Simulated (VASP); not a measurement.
# BeTe (Fm-3m) in VASP: reference runs, part 2 of 2

VASP 6.6.1.

## 3. Single point, PBE (atoms moved at random, drawn with an rms of 0.05 Å)

INCAR reads:

```
SYSTEM = BeTe
PREC = Accurate ; ENCUT = 520
EDIFF = 1E-7 ; ISMEAR = -1
SIGMA = 0.05 ; LREAL = .False.
LASPH = .True. ; NELM = 60
ALGO = Normal ; ISIF = 2
LWAVE = .False. ; LCHARG = .False.
GGA = PE ; NBANDS = 11
```

KPOINTS reads:

```
regular mesh
0
Gamma
  9 9 9
  0 0 0
```

POSCAR reads:

```
BeTe
1.0
    0.0000000000      2.6803100000      2.6803100000
    2.6803100000      0.0000000000      2.6803100000
    2.6803100000      2.6803100000      0.0000000000
Be Te
1 1
Direct
    0.4947420000      0.4930150000      0.4921820000
    0.0046630000      0.0039400000      0.0019800000
```

Potentials or basis: VASP PAW PBE potentials, release 64 (Be, Te).

Run with:

```bash
$ cat potpaw_PBE.64/Be/POTCAR potpaw_PBE.64/Te/POTCAR > POTCAR
$ mpirun -np 1 vasp_std > vasp.out
```

OUTCAR:

```text
SYSTEM = BeTe
   PREC = Accurate
   ENCUT = 520
   EDIFF = 1E-7
   ISMEAR = -1
   LREAL = .False.
   LASPH = .True.
   NELM = 60
   ISIF = 2
   GGA = PE

 ion  position               nearest neighbor table
   1  0.495  0.493  0.492-   2 2.63   2 2.63   2 2.63   2 2.73   2 2.74   2 2.74
   2  0.005  0.004  0.002-   1 2.63   1 2.63   1 2.63   1 2.73   1 2.74   1 2.74

  LATTYP: Found a face centered cubic cell.
 ALAT       =     5.3606200000

  Lattice vectors:

 A1 = (   0.0000000000,   2.6803100000,   2.6803100000)
 A2 = (   2.6803100000,   0.0000000000,   2.6803100000)
 A3 = (   2.6803100000,   2.6803100000,   0.0000000000)

Analysis of symmetry for initial positions (statically):
=====================================================================
 Subroutine PRICEL returns:
 Original cell was already a primitive cell.

 Routine SETGRP: Setting up the symmetry group for a
 face centered cubic supercell.

 Subroutine GETGRP returns: Found  1 space group operations
 (whereof  1 operations were pure point group operations)
 out of a pool of 48 trial point group operations.

The static configuration has the point symmetry C_1 .

[... 172 lines left out ...]
      4       7.0084      1.96457
      5      10.3004      0.00000
      6      13.3064      0.00000
      7      13.4546      0.00000
      8      13.4652      0.00000
      9      14.1763      0.00000
     10      14.1861      0.00000
     11      14.3589      0.00000
[... 309 lines left out ...]
 k-point    24 :       0.1111    0.1111   -0.1111
  band No.  band energies     occupation
      1      -5.5542      2.00000
      2       4.4534      2.00000
      3       6.1381      2.00000
      4       6.6385      1.99998
      5      10.1032      0.00000
      6      11.9926      0.00000
      7      12.9063      0.00000
      8      13.1174      0.00000
      9      13.9396      0.00000
     10      16.1072      0.00000
     11      16.2045      0.00000

 [... further k-points ...]

------------------------ aborting loop because EDIFF is reached ----------------------------------------

  FORCE on cell =-STRESS in cart. coord.  units (eV):
  Direction    XX          YY          ZZ          XY          YZ          ZX
  --------------------------------------------------------------------------------------
  -------------------------------------------------------------------------------------
  Total        0.0422379      0.0347835      0.0431750      0.0108282      0.0109081      0.0114685
  in kB        1.7572248      1.4471020      1.7962119      0.4504867      0.4538116      0.4771269
  external PRESSURE =       1.6668462 kB  Pullay stress =       0.0000000 kB

 VOLUME and BASIS-vectors are now :
 -----------------------------------------------------------------------------
  energy-cutoff  :      520.00
  volume of cell :       38.51
      direct lattice vectors                 reciprocal lattice vectors
     0.000000000  2.680310000  2.680310000    -0.186545586  0.186545586  0.186545586
     2.680310000  0.000000000  2.680310000     0.186545586 -0.186545586  0.186545586
     2.680310000  2.680310000  0.000000000     0.186545586  0.186545586 -0.186545586

 POSITION                                       TOTAL-FORCE (eV/Angst)
 -----------------------------------------------------------------------------------
      2.64063      2.64526      2.64749        -0.028719     -0.027670     -0.028849
      0.01587      0.01781      0.02306         0.028719      0.027670      0.028849
 -----------------------------------------------------------------------------------
    total drift:                                0.000004      0.000006      0.000014

  FREE ENERGIE OF THE ION-ELECTRON SYSTEM (eV)
  ---------------------------------------------------
  free  energy   TOTEN  =        -6.6122769008 eV

  energy  without entropy=       -6.6075706579  energy(sigma->0) =       -6.60992378
```

OSZICAR:

```text
N       E                     dE             d eps       ncg     rms          rms(c)
DAV:   1     0.125078861613E+02    0.12508E+02   -0.30932E+03  8030   0.571E+02
DAV:   2    -0.591103294594E+01   -0.18419E+02   -0.17735E+02 10841   0.888E+01
DAV:   3    -0.660733757104E+01   -0.69630E+00   -0.68742E+00 10237   0.149E+01
DAV:   4    -0.661250228444E+01   -0.51647E-02   -0.51623E-02  9350   0.161E+00
DAV:   5    -0.661255709508E+01   -0.54811E-04   -0.54810E-04  9862   0.170E-01    0.533E+00
DAV:   6    -0.661065653105E+01    0.19006E-02   -0.53504E-03  9187   0.341E-01    0.322E+00
DAV:   7    -0.661220755470E+01   -0.15510E-02   -0.94412E-03  8963   0.520E-01    0.969E-02
DAV:   8    -0.661226130541E+01   -0.53751E-04   -0.65977E-04  9188   0.156E-01    0.436E-02
DAV:   9    -0.661227239673E+01   -0.11091E-04   -0.25949E-05  9720   0.331E-02    0.240E-02
DAV:  10    -0.661227712990E+01   -0.47332E-05   -0.69960E-06  8997   0.156E-02    0.532E-03
DAV:  11    -0.661227694976E+01    0.18014E-06   -0.40363E-07  9597   0.359E-03    0.209E-03
DAV:  12    -0.661227690077E+01    0.48990E-07   -0.77323E-08  6606   0.147E-03
   1 F= -.66122769E+01 E0= -.66099238E+01  d E =-.470624E-02
```

stdout:

```text
POSCAR found type information on POSCAR BeTe
 POSCAR found :  2 types and       2 ions
 scaLAPACK will be used
 LDA part: xc-table for (Slater+PW92), standard interpolation
 POSCAR, INCAR and KPOINTS ok, starting setup
 FFT: planning ... GRIDC
 FFT: planning ... GRID_SOFT
 FFT: planning ... GRID
 WAVECAR not read
 entering main loop
```

It took 3.3 min on 1 thread of Intel Xeon Platinum 8175M at 2.50GHz (Skylake/Cascade Lake), shared host; peak memory 0.29 GiB.

What came out:

```yaml
Free_energy: -6.6123 eV
Pressure: 0.2 GPa
Largest_force: 0.049 eV/Å
Band_gap_on_the_k_mesh: none (metal or under the smearing width)
```

Forces on the atoms (eV/Å):
```
Be  -0.029 -0.028 -0.029
Te   0.029  0.028  0.029
```

Levels at points of the mesh, in eV from the Fermi level:
```tsv
k point	band 2	band 3	band 4	band 5	band 6	band 7
(0.00, 0.00, 0.00)	-0.23	-0.23	-0.20	3.09	6.10	6.25
```

The run has no spin-orbit coupling, so splittings on Te are missing.
